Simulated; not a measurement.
## Equation of state of iron, hcp

Level of theory: DFT, r2SCAN, plane waves (500 eV) with PAW, scalar-relativistic. The PAW files were generated under PBE, with cores re-solved for the functional.

The cell is scaled uniformly from the relaxed one, with fractional coordinates and shape fixed. Energies are extrapolated to zero smearing, pressures are those at the given smearing. Magnetic state: spin not included. It is not the lowest magnetic state of this structure.

```csv
V (Å³/atom),E − E₀ (meV/atom),P (GPa)
8.690,176.9,54.82
9.085,71.5,32.36
9.480,15.9,14.38
9.875,0.0,-0.01
10.270,16.0,-11.52
10.665,57.4,-20.72
11.060,119.2,-28.03
```

(1) Fit a third-order Birch-Murnaghan equation.

## Answers

(1) V₀ = 9.86 Å³/atom, B₀ = 323 GPa, B₀′ = 4.5.

Timing: 7 timed runs behind this (r2SCAN equation of state) needed 10 to 21 s of wall time each (median 15 s), on one thread of Intel Xeon Platinum 8259CL (Skylake/Cascade Lake). Shared hosts; development build.
